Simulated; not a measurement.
The system is TiTe.

```
CELL_PARAMETERS angstrom
0.00000 3.05007 3.05007
3.05007 0.00000 3.05007
3.05007 3.05007 0.00000
ATOMIC_POSITIONS crystal
Ti 0.50000 0.50000 0.50000
Te 0.00000 0.00000 0.00000
```

The cell comes from a database or a generator and needn't be the stable form of this composition.

```yaml
Program: an electronic-structure code
Task: relaxation of cell and atoms
Functional: PBE
Dispersion: D3(BJ)
Potentials_or_basis: built-in PAW
Cutoff: "420 eV (not typed: the program's choice for these potentials)"
k_mesh: 8 × 8 × 8
Occupations: fermi-dirac, width 0.05 eV
Spin: no spin polarisation
```

At the start: volume 28.37 Å³/atom.

Question: How do energy, volume and symmetry change on relaxing?

Answer: It ends after 6 steps and the volume is 21.48 Å³/atom (-24.3 %); space group Fm-3m (No. 225, to 0.05 Å).

The path:
| step | energy change (eV) | largest force (eV/Å) | volume (Å³) |
| --- | --- | --- | --- |
| 1 | 0.0000 | 0.0000 | 56.75 |
| 2 | -0.5594 | 0.0000 | 48.85 |
| 3 | -0.7280 | 0.0000 | 41.72 |
| 4 | -0.7374 | 0.0000 | 43.24 |
| 5 | -0.7380 | 0.0000 | 42.96 |
| 6 | -0.7361 | 0.0000 | 42.96 |

Final structure:
```
CELL_PARAMETERS angstrom
0.00000 2.77971 2.77971
2.77971 0.00000 2.77971
2.77971 2.77971 0.00000
ATOMIC_POSITIONS crystal
Ti 0.50000 0.50000 0.50000
Te 0.00000 0.00000 0.00000
```

Caveat: the volume moved by over 15 %; the plane-wave basis is chosen anew once the cell has moved, so the energies of steps on either side of that aren't comparable; pairwise dispersion overbinds metals, which lowers pressure and volume.

Run time: the PBE+D3(BJ) cell relaxation behind this (2 atoms in its input) took 5.9 s of wall time on 2 threads of Arm Neoverse V2, with a peak memory of 0.34 GiB. The command was `dft run input.yaml --threads 2 --pin off --max-ram 5632MiB --backend cpu --events-out ev --progress --plain --runs-dir out`. The host was shared, and the program was a development build.
